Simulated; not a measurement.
# ZrO2: strong compression

Aim: compress ZrO2 (fluorite type) step by step, far beyond the usual range, and follow pressure and electronic structure. The runs shown use PAW. Its runs: cell relaxed at zero pressure (PAW); volume scaled by 1 (PAW); volume scaled by 0.94 (PAW); volume scaled by 0.88 (PAW); volume scaled by 0.8 (PAW); volume scaled by 0.72 (PAW and PAW (source dft)); volume scaled by 0.62 (PAW and PAW (source dft)).

Computed with an electronic-structure code (DFT PBEsol, with the methods named in each step, unless a step's input says otherwise).

### Step 1. The structure to begin with

The structure is cubic, space group Fm-3m (No. 225). The conventional cell has a = 4.932 Å, b = 4.932 Å, c = 4.932 Å, α = 90.00°, β = 90.00°, γ = 90.00°. Zr (site symmetry m-3m) has 8 O at 2.14 Å in its first shell of neighbours. O (site symmetry -43m) is surrounded by 4 Zr at 2.14 Å.

Structure file:

```xyz
3
Lattice="0.0000 2.4662 2.4662 2.4662 0.0000 2.4662 2.4662 2.4662 0.0000" Properties=species:S:1:pos:R:3 pbc="T T T"
Zr    0.0000    0.0000    0.0000
O     1.2331    1.2331    1.2331
O     3.6993    3.6993    3.6993
```

Whether this phase is the stable one at these pressures isn't tested.

Atoms are numbered in the order of the input: Zr1, O2, O3.

### Step 2. Cell relaxed at zero pressure, PAW

Contents of input.yaml:

```yaml
crystal:
  lattice:
    - [0.0, 2.4662120743, 2.4662120743]
    - [2.4662120743, 0.0, 2.4662120743]
    - [2.4662120743, 2.4662120743, 0.0]
  atoms:
    - { symbol: Zr, position: [0.0, 0.0, 0.0] }
    - { symbol: O, position: [0.25, 0.25, 0.25] }
    - { symbol: O, position: [0.75, 0.75, 0.75] }
kpoints:
  mp_grid: { grid: [11, 11, 11] }
scf:
  occupations: { method: fermi_dirac, width: 0.05 }
hamiltonian:
  xc: pbesol
  pseudopotentials: { kind: paw }
output:
  forces: true
  stress: true
relax:
  f_tol: 0.005
  max_steps: 40
  cell: {}
```

Command:

```sh
dft run input.yaml --threads 1 --pin off --max-ram 3072MiB --backend cpu --events-out ev --progress --plain --runs-dir out
```

The log of the run (excerpt; [...] marks lines left out):

```text
[...]
Pseudopotentials: kind: paw
Pseudopotential: Zr, paw, valence charge 12, recommended cutoff 420 eV (normal)
Pseudopotential: O, paw, valence charge 6, recommended cutoff 420 eV (normal)
Functional definition: PBEsol
[...]
Crystal: 3 atoms, lattice volume = 30.000 Å³
Basis set: ecut = 420 eV, 561 PW (Γ), exchange–correlation on 48×48×48 points (8 copies of the dense FFT grid, shifted against one another)
Bands: 16, of which v1, the nominal top of the filled ones, is band 12 counted from 1 (11 counted from 0)
Symmetry: 48 space group operations
Space group: Fm-3m (ITA 225), of the structure as read, at distance tolerance 3.1e-5 Å
k-points: 56 of 1331
[...]
relax step   1: F+E_penalty+E_count = -5255.45753471 eV  Δ(F+E_penalty+E_count) = +0.000e0 eV  max|allowed force component| = 2.024e-18 eV/Å  Δτ_max = 0.0000 Å  P = +23.762 GPa  Ω = 30.000 Å³  (6 SCF iters, dr2 threshold 1.00e-7 eV, accepted)
[...]
relax step   3: F+E_penalty+E_count = -5255.61042425 eV  Δ(F+E_penalty+E_count) = -1.380e-3 eV  max|allowed force component| = 1.369e-17 eV/Å  Δτ_max = 0.0000 Å  P = -0.135 GPa  Ω = 32.376 Å³  energy of the carried Pulay correction = -1.184e-2 eV  (4 SCF iters, dr2 threshold 3.00e-7 eV, accepted)
[...]
relax step   4: F+E_penalty+E_count = -5255.61050879 eV  Δ(F+E_penalty+E_count) = -8.455e-5 eV  max|allowed force component| = 1.696e-17 eV/Å  Δτ_max = 0.0000 Å  P = +0.001 GPa  Ω = 32.360 Å³  energy of the carried Pulay correction = -1.177e-2 eV  (4 SCF iters, dr2 threshold 4.57e-8 eV, accepted)
[...]
```

### Step 3. The output, continued: cell relaxed at zero pressure

Output, continued (excerpt; [...] marks lines left out):

```text
SCF iter   1: F=—  HF=-5255.627916 eV  |F-HF|=—  |Δ(HF+E_count)|=         —  Δρ=9.15e-4  dr2=4.25e-5  ethr=1.91e-7  ⟨swp⟩=3.0  Hψ=6443  notcnv=0
[...]
relax step   5: F+E_penalty+E_count = -5255.62793192 eV  Δ(F+E_penalty+E_count) = -1.742e-2 eV  max|allowed force component| = 1.831e-17 eV/Å  Δτ_max = 0.0000 Å  P = +0.846 GPa  Ω = 32.360 Å³  stress off target by 8.46e-1 GPa  SCF on the basis re-selected at this cell (its energy is not [...]
  cell:  # Å, volume = 32.4605 Å³
    - [9.935975464146402e-34, 2.531872846269647, 2.531872846269647]
    - [2.531872846269647, -1.1974124277304636e-33, 2.531872846269647]
    - [2.531872846269647, 2.531872846269647, 6.114446439474708e-34]
  atoms:
    - { symbol: Zr, position: [1.132745674286118e-33, -9.861864099078649e-34, -7.148026471741508e-34] }
    - { symbol: O, position: [0.25, 0.25, 0.25] }
    - { symbol: O, position: [0.75, 0.75, 0.75] }
```

Run time: 13 s. Hardware: 1 thread of AMD EPYC (Zen 3), shared host; peak memory 0.35 GiB.

Relaxation path:

| step | energy from step 1 (eV/cell) | largest force component (eV/Å) | pressure (GPa) | volume (Å³) |
| --- | --- | --- | --- | --- |
| 1 | 0.0000 | 0.0000 | 23.76 | 30.00 |
| 2 | -0.1515 | 0.0000 | -1.35 | 32.52 |
| 3 | -0.1529 | 0.0000 | -0.14 | 32.38 |
| 4 | -0.1530 | 0.0000 | 0.00 | 32.36 |
| 5 | -0.1704 | 0.0000 | 0.85 | 32.36 |
| 6 | -0.1702 | 0.0000 | 0.04 | 32.46 |
| 7 | -0.1707 | 0.0000 | 0.05 | 32.46 |

Step 1 is the start. Steps 5, 7 repeat the geometry before on a plane-wave basis chosen anew for that cell, so the energy can jump there without any move; the table keeps such jumps.

| input's cell | before | after | change |
| --- | --- | --- | --- |
| a (Å) | 3.488 | 3.581 | +2.7 % |
| b (Å) | 3.488 | 3.581 | +2.7 % |
| c (Å) | 3.488 | 3.581 | +2.7 % |
| volume (Å³/atom) | 10.00 | 10.82 | +8.2 % |

### Step 4. Volume scaled by 1, PAW

Contents of input.yaml:

```yaml
crystal:
  lattice:
    - [0.0, 2.5318728463, 2.5318728463]
    - [2.5318728463, 0.0, 2.5318728463]
    - [2.5318728463, 2.5318728463, 0.0]
  atoms:
    - { symbol: Zr, position: [0.0, 0.0, 0.0] }
    - { symbol: O, position: [0.25, 0.25, 0.25] }
    - { symbol: O, position: [0.75, 0.75, 0.75] }
kpoints:
  mp_grid: { grid: [11, 11, 11] }
  band_path:
    path:
      - [0.0, 0.0, 0.0]
      - [0.5, 0.0, 0.5]
      - [0.625, 0.25, 0.625]
      - [0.375, 0.375, 0.75]
      - [0.0, 0.0, 0.0]
      - [0.5, 0.5, 0.5]
      - [0.5, 0.25, 0.75]
      - [0.5, 0.0, 0.5]
    npoints: 8
scf:
  occupations: { method: fermi_dirac, width: 0.05 }
hamiltonian:
  xc: pbesol
  pseudopotentials: { kind: paw }
output:
  forces: true
  stress: true
  eigenvalues: true
  populations: true
  dos: { projected: true, de: 0.2, e_range: [-14, 8] }
```

Command:

```sh
dft run input.yaml --threads 1 --pin off --max-ram 3072MiB --backend cpu --events-out ev --progress --plain --runs-dir out
```

The log of the run:

```text
Engine: dft
[... 4 set-up lines as earlier in the session ...]
  exchange = pbesol_x
  correlation = pbesol_c
Crystal: 3 atoms, lattice volume = 32.461 Å³
Basis set: ecut = 420 eV, 609 PW (Γ), exchange–correlation on 48×48×48 points (8 copies of the dense FFT grid, shifted against one another)
Bands: 16, of which v1, the nominal top of the filled ones, is band 12 counted from 1 (11 counted from 0)
[... 1 set-up line as earlier in the session ...]
Space group: Fm-3m (ITA 225), of the structure as read, at distance tolerance 3.2e-5 Å
k-points: 56 of 1331
Non-local potential: Zr, projectors of the file, l = 0: 3, l = 1: 2, l = 2: 2, l = 3: 2
Non-local potential: O, projectors of the file, l = 0: 2, l = 1: 2, l = 2: 1
PAW form: soft (Blöchl's): semilocal exchange-correlation on the pseudo side does not see the compensation charge
PAW frozen core: Zr, regenerated for the run's functional, and the local potential with it (the file was generated under x = pbe(κ = 0.804, μ = 0.2195149727645171), c = pbe(β = 0.06672455060314922))
PAW frozen core: O, regenerated for the run's functional, and the local potential with it (the file was generated under x = pbe(κ = 0.804, μ = 0.2195149727645171), c = pbe(β = 0.06672455060314922))
PAW one-centre angular grid: Zr, 590 points (default); XC on 64 Gauss nodes
PAW one-centre angular grid: O, 110 points (default); XC on 64 Gauss nodes
Initial density: superposition of atomic densities (neutral atoms: chi_scale 0, normalization atom), corrected by the library's trained network
Initial wavefunctions: pseudopotential atomic-orbital guess
Functional: x = pbesol(κ = 0.804, μ = 0.12345679012345678), c = pbesol(β = 0.046)
SCF iter   1: F=—  HF=-5255.646320 eV  |F-HF|=—  |Δ(HF+E_count)|=         —  Δρ=1.65e-2  dr2=7.08e-2  ethr=1.77e-3  ⟨swp⟩=5.6  Hψ=4167  notcnv=0
preconditioner: auto → none  [insulator: Δε(μ)=3.161 eV  Ē_g=17.227 eV  σ=0.050 eV  W_gap=1.00  n_scr=14 (ndim 8)  ℏωp=30.6 eV  f_vac=0.023  D(μ)=0.00/eV (n_scr^D=0)  ε∞_Penn≈4.1]
SCF iter   2: F=—  HF=-5255.637570 eV  |F-HF|=—  |Δ(HF+E_count)|=   8.75e-3  Δρ=1.12e-2  dr2=3.53e-2  ethr=2.95e-4  ⟨swp⟩=2.0  Hψ=1987  notcnv=0
SCF iter   3: F=—  HF=-5255.628331 eV  |F-HF|=—  |Δ(HF+E_count)|=   9.24e-3  Δρ=1.39e-3  dr2=4.08e-4  ethr=1.47e-4  ⟨swp⟩=2.0  Hψ=1464  notcnv=0
SCF iter   4: F=—  HF=-5255.628282 eV  |F-HF|=—  |Δ(HF+E_count)|=   4.89e-5  Δρ=3.72e-4  dr2=1.43e-5  ethr=1.70e-6  ⟨swp⟩=2.0  Hψ=1507  notcnv=0
SCF iter   5: F=—  HF=-5255.628230 eV  |F-HF|=—  |Δ(HF+E_count)|=   5.23e-5  Δρ=3.68e-5  dr2=3.76e-7  ethr=5.97e-8  ⟨swp⟩=2.8  Hψ=1593  notcnv=0
SCF iter   6: F=-5255.628230 eV  HF=-5255.628230 eV  |F-HF|=3.76e-9  |Δ(HF+E_count)|=   4.84e-8  Δρ=5.31e-6  dr2=2.65e-9  ethr=4.17e-10  ⟨swp⟩=5.1  Hψ=4019  notcnv=0
SCF 1 converged in 6 iterations: F = -5255.628230 eV  dr2 = 2.65e-9
NSCF: frozen V_eff on 57 k-points
SCF converged after 6 iterations
Free energy (F): -5255.628230 eV
Harris-Foulkes:  -5255.628230 eV  (|F-HF|=3.76e-9)
Internal energy: -5255.628230 eV  (E = F + TS)
E sigma→0 (E₀):  -5255.628230 eV
Fermi energy:    13.953881 eV
--- Per-component energies (eV) ---
  E_band       = -57.409498
  E_kinetic    = 687.246679
  E_local      = -1126.229278  (includes V_loc(G=0)·N_el)
  E_nonlocal   = 173.432628
  E_hartree    = 370.179534
  E_xc         = -308.983898
  E_vxc        = -381.062180  (∫ρ·V_xc dr)
  E_paw        = -3203.484217  (= ΣΔE_a)
  E_vpaw       = -151.161366  (= ΣTr[D̂ρ^β])
  E_aug_tail   = 0.005034  (compensation charges beyond the density's cutoff)
  E_ewald      = -1848.031008
  E_core_change = 0.236296  (= ΣΔE_core)
  E_smearing   = -0.000000  (= −TS)
  E_closure    = 0.000000  (closes the sum)
  Σ components = -5255.628230   (vs F -5255.628230, Δ=0.00e0)
--- Forces (eV/Å), atoms counted from 1 ---
  atom   1  Zr    -0.00000000     0.00000000     0.00000000
  atom   2  O      0.00000000     0.00000000     0.00000000
  atom   3  O     -0.00000000     0.00000000    -0.00000000
  max |Σ_I F_I| component: 4.63e-18 eV/Å
--- Stress (GPa, compression-positive) ---
        0.048806       0.000000       0.000000
        0.000000       0.048806      -0.000000
        0.000000      -0.000000       0.048806
  P = ⅓ Tr σ = 0.0488 GPa (0.488 kbar)
--- Band table (eV; the first three rows and the last of 56) ---
  k-point 0: bands = ["-35.6077", "-13.4677", "-13.4677", "-13.4677", "-5.9488", "-3.2756", "6.8941", "6.8941", "6.8941", "11.7230", "11.7230", "11.7230", "15.5980", "15.5980", "18.7534", "21.8525"]
  k-point 1: bands = ["-35.6036", "-13.5356", "-13.4739", "-13.4739", "-5.8216", "-3.3684", "6.9777", "6.9777", "7.1319", "11.5108", "11.5561", "11.5561", "15.7730", "15.7730", "19.0404", "21.5170"]
  k-point 2: bands = ["-35.5925", "-13.7093", "-13.4904", "-13.4904", "-5.4982", "-3.5831", "7.2042", "7.2042", "7.7571", "11.0152", "11.1937", "11.1937", "16.1281", "16.1281", "19.3977", "21.1106"]
  k-point 55: bands = ["-35.5387", "-14.0180", "-13.9470", "-13.6550", "-4.1768", "-4.0402", "7.2486", "7.7018", "9.7025", "9.8600", "10.9343", "11.9860", "16.6239", "16.9128", "18.6510", "18.8107"]
--- Löwdin populations: 3 sites ---
  site symbol       q [e]
     0     Zr     10.5626
     1      O      6.6659
     2      O      6.6659
  spilling = 0.004403 (of n_electrons = 24.000000)
```

It took 3.4 s on 1 thread of AMD EPYC (Zen 3), shared host; peak memory 0.35 GiB.

Result: pressure 0.05 GPa; gap 3.33 eV, indirect from X to Γ.

Levels at the path's labelled points, in eV from the valence-band top:

| point | band 9 | band 10 | band 11 | band 12 | band 13 | band 14 | band 15 |
| --- | --- | --- | --- | --- | --- | --- | --- |
| Γ | -5.37 | -0.55 | -0.55 | -0.55 | 3.33 | 3.33 | 6.48 |
| X | -3.21 | -1.55 | -1.55 | 0.00 | 3.76 | 4.78 | 5.96 |
| U | -3.14 | -2.27 | -1.23 | -0.34 | 4.02 | 4.79 | 6.29 |
| K | -3.14 | -2.27 | -1.23 | -0.34 | 4.02 | 4.79 | 6.29 |
| Γ | -5.37 | -0.55 | -0.55 | -0.55 | 3.33 | 3.33 | 6.48 |
| L | -2.60 | -2.52 | -1.67 | -1.67 | 4.00 | 4.00 | 6.23 |
| W | -2.43 | -2.43 | -1.41 | -0.21 | 4.45 | 4.61 | 6.42 |
| X | -3.21 | -1.55 | -1.55 | 0.00 | 3.76 | 4.78 | 5.96 |

States per cell in windows of 1 eV (zero at the valence-band top; grid of 0.20 eV, so sharp peaks spill over the borders):

| from | to | total | O 2p | Zr 4d |
| --- | --- | --- | --- | --- |
| -7 | -6 | 0.00 | 0.00 | 0.00 |
| -6 | -5 | 0.70 | 0.46 | 0.19 |
| -5 | -4 | 2.83 | 2.00 | 0.74 |
| -4 | -3 | 2.24 | 1.79 | 0.30 |
| -3 | -2 | 1.63 | 1.36 | 0.17 |
| -2 | -1 | 2.85 | 2.48 | 0.27 |
| -1 | 0 | 1.75 | 1.63 | 0.08 |
| 0 | 1 | 0.00 | 0.00 | 0.00 |
| 1 | 2 | 0.00 | 0.00 | 0.00 |
| 2 | 3 | 0.00 | 0.00 | 0.00 |
| 3 | 4 | 0.79 | 0.05 | 0.72 |
| 4 | 5 | 3.21 | 0.38 | 2.76 |
| 5 | 6 | 0.00 | 0.00 | 0.00 |
| 6 | 7 | 2.01 | 0.17 | 1.37 |
| 7 | 8 | 1.47 | 0.28 | 0.87 |

### Step 5. Volume scaled by 0.94, PAW

Contents of input.yaml:

```yaml
crystal:
  lattice:
    - [0.0, 2.4801874692, 2.4801874692]
    - [2.4801874692, 0.0, 2.4801874692]
    - [2.4801874692, 2.4801874692, 0.0]
  atoms:
    - { symbol: Zr, position: [0.0, 0.0, 0.0] }
    - { symbol: O, position: [0.25, 0.25, 0.25] }
    - { symbol: O, position: [0.75, 0.75, 0.75] }
kpoints:
  mp_grid: { grid: [11, 11, 11] }
scf:
  occupations: { method: fermi_dirac, width: 0.05 }
hamiltonian:
  xc: pbesol
  pseudopotentials: { kind: paw }
output:
  forces: true
  stress: true
  eigenvalues: true
  populations: true
```

Command:

```sh
dft run input.yaml --threads 1 --pin off --max-ram 3072MiB --backend cpu --events-out ev --progress --plain --runs-dir out
```

The log of the run (excerpt; [...] marks lines left out):

```text
[...]
[... 4 set-up lines as earlier in the session ...]
[...]
Crystal: 3 atoms, lattice volume = 30.513 Å³
Basis set: ecut = 420 eV, 609 PW (Γ), exchange–correlation on 48×48×48 points (8 copies of the dense FFT grid, shifted against one another)
[...]
        0.000000       0.000000      18.016614
  P = ⅓ Tr σ = 18.0166 GPa (180.166 kbar)
--- Band table (eV; the first three rows and the last of 56) ---
  k-point 0: bands = ["-34.2742", "-12.1406", "-12.1406", "-12.1406", "-5.1992", "-2.2945", "7.5665", "7.5665", "7.5665", "12.7491", "12.7491", "12.7491", "16.8067", "16.8067", "20.2651", "23.6825"]
[...]
--- Löwdin populations: 3 sites ---
  site symbol       q [e]
     0     Zr     10.6066
     1      O      6.6444
     2      O      6.6444
  spilling = 0.004359 (of n_electrons = 24.000000)
```

It took 3.7 s on 1 thread of AMD EPYC (Zen 3), shared host; peak memory 0.34 GiB.

Result: pressure 18.02 GPa; gap on the k mesh 3.52 eV (an odd mesh misses the zone boundary).

### Step 6. Volume scaled by 0.88, PAW

Changes to input.yaml since step 5:

```diff
@@ -2,5 +2,5 @@
   lattice:
-    - [0.0, 2.4801874692, 2.4801874692]
-    - [2.4801874692, 0.0, 2.4801874692]
-    - [2.4801874692, 2.4801874692, 0.0]
+    - [0.0, 2.4262531662, 2.4262531662]
+    - [2.4262531662, 0.0, 2.4262531662]
+    - [2.4262531662, 2.4262531662, 0.0]
   atoms:
```

Command:

```sh
dft run input.yaml --threads 1 --pin off --max-ram 3072MiB --backend cpu --events-out ev --progress --plain --runs-dir out
```

The log of the run:

```text
[... 7 set-up lines as earlier in the session ...]
Crystal: 3 atoms, lattice volume = 28.565 Å³
Basis set: ecut = 420 eV, 537 PW (Γ), exchange–correlation on 48×48×48 points (8 copies of the dense FFT grid, shifted against one another)
Bands: 16, of which v1, the nominal top of the filled ones, is band 12 counted from 1 (11 counted from 0)
[... 2 set-up lines as earlier in the session ...]
k-points: 56 of 1331
[... 10 set-up lines as earlier in the session ...]
SCF iter   1: F=—  HF=-5255.181717 eV  |F-HF|=—  |Δ(HF+E_count)|=         —  Δρ=1.78e-2  dr2=6.63e-2  ethr=1.77e-3  ⟨swp⟩=5.7  Hψ=4432  notcnv=0
preconditioner: auto → none  [insulator: Δε(μ)=3.477 eV  Ē_g=18.198 eV  σ=0.050 eV  W_gap=1.00  n_scr=14 (ndim 8)  ℏωp=32.6 eV  f_vac=0.013  D(μ)=0.00/eV (n_scr^D=0)  ε∞_Penn≈4.2]
SCF iter   2: F=—  HF=-5255.169764 eV  |F-HF|=—  |Δ(HF+E_count)|=   1.20e-2  Δρ=9.75e-3  dr2=2.22e-2  ethr=2.76e-4  ⟨swp⟩=2.0  Hψ=1989  notcnv=0
SCF iter   3: F=—  HF=-5255.163447 eV  |F-HF|=—  |Δ(HF+E_count)|=   6.32e-3  Δρ=1.56e-3  dr2=3.32e-4  ethr=9.24e-5  ⟨swp⟩=2.0  Hψ=1476  notcnv=0
SCF iter   4: F=—  HF=-5255.163470 eV  |F-HF|=—  |Δ(HF+E_count)|=   2.25e-5  Δρ=4.04e-4  dr2=1.43e-5  ethr=1.38e-6  ⟨swp⟩=2.3  Hψ=1514  notcnv=0
SCF iter   5: F=—  HF=-5255.163461 eV  |F-HF|=—  |Δ(HF+E_count)|=   8.52e-6  Δρ=6.22e-5  dr2=8.79e-7  ethr=5.97e-8  ⟨swp⟩=2.4  Hψ=1451  notcnv=0
SCF iter   6: F=-5255.163461 eV  HF=-5255.163461 eV  |F-HF|=9.88e-9  |Δ(HF+E_count)|=   2.00e-7  Δρ=1.06e-5  dr2=1.81e-8  ethr=4.17e-10  ⟨swp⟩=5.7  Hψ=4169  notcnv=0
SCF 1 converged in 6 iterations: F = -5255.163461 eV  dr2 = 1.81e-8
SCF converged after 6 iterations
Free energy (F): -5255.163461 eV
Harris-Foulkes:  -5255.163461 eV  (|F-HF|=9.88e-9)
Internal energy: -5255.163461 eV  (E = F + TS)
E sigma→0 (E₀):  -5255.163461 eV
Fermi energy:    16.347457 eV
--- Per-component energies (eV) ---
  E_band       = -4.969954
  E_kinetic    = 700.706498
  E_local      = -1027.384584  (includes V_loc(G=0)·N_el)
  E_nonlocal   = 174.039039
  E_hartree    = 343.013537
  E_xc         = -312.498505
  E_vxc        = -385.748378  (∫ρ·V_xc dr)
  E_paw        = -3204.801277  (= ΣΔE_a)
  E_vpaw       = -152.613922  (= ΣTr[D̂ρ^β])
  E_aug_tail   = 0.005050  (compensation charges beyond the density's cutoff)
  E_ewald      = -1928.479515
  E_core_change = 0.236296  (= ΣΔE_core)
  E_smearing   = -0.000000  (= −TS)
  E_closure    = -0.000000  (closes the sum)
  Σ components = -5255.163461   (vs F -5255.163461, Δ=0.00e0)
--- Forces (eV/Å), atoms counted from 1 ---
  atom   1  Zr    -0.00000000    -0.00000000     0.00000000
  atom   2  O     -0.00000000     0.00000000     0.00000000
  atom   3  O      0.00000000    -0.00000000    -0.00000000
  max |Σ_I F_I| component: 3.47e-18 eV/Å
--- Stress (GPa, compression-positive) ---
       42.621986      -0.000000      -0.000000
        0.000000      42.621986       0.000000
        0.000000      -0.000000      42.621986
  P = ⅓ Tr σ = 42.6220 GPa (426.220 kbar)
--- Band table (eV; the first three rows and the last of 56) ---
  k-point 0: bands = ["-32.8063", "-10.6701", "-10.6701", "-10.6701", "-4.3339", "-1.1864", "8.3221", "8.3221", "8.3221", "13.9080", "13.9080", "13.9080", "18.1496", "18.1496", "21.9454", "25.7477"]
  k-point 1: bands = ["-32.7982", "-10.7985", "-10.6807", "-10.6807", "-4.1437", "-1.3134", "8.4207", "8.4207", "8.6262", "13.6958", "13.7105", "13.7105", "18.3768", "18.3768", "22.2223", "25.3123"]
  k-point 2: bands = ["-32.7766", "-11.1140", "-10.7089", "-10.7089", "-3.6893", "-1.5812", "8.6855", "8.6855", "9.4116", "13.1942", "13.2943", "13.2943", "18.8354", "18.8354", "22.5208", "24.7758"]
  k-point 55: bands = ["-32.6709", "-11.6378", "-11.5155", "-10.9927", "-2.0903", "-1.8427", "8.9236", "9.4664", "11.7360", "11.8464", "13.0365", "14.1721", "19.4195", "19.8101", "22.0797", "22.2325"]
--- Löwdin populations: 3 sites ---
  site symbol       q [e]
     0     Zr     10.6572
     1      O      6.6191
     2      O      6.6191
  spilling = 0.004362 (of n_electrons = 24.000000)
```

Wall time 3.5 s (1 thread of AMD EPYC (Zen 3), shared host); peak memory 0.33 GiB.

This run gives: pressure 42.62 GPa; gap on the k mesh 3.69 eV (an odd mesh misses the zone boundary).

(Part 1 of 2 ends here.)
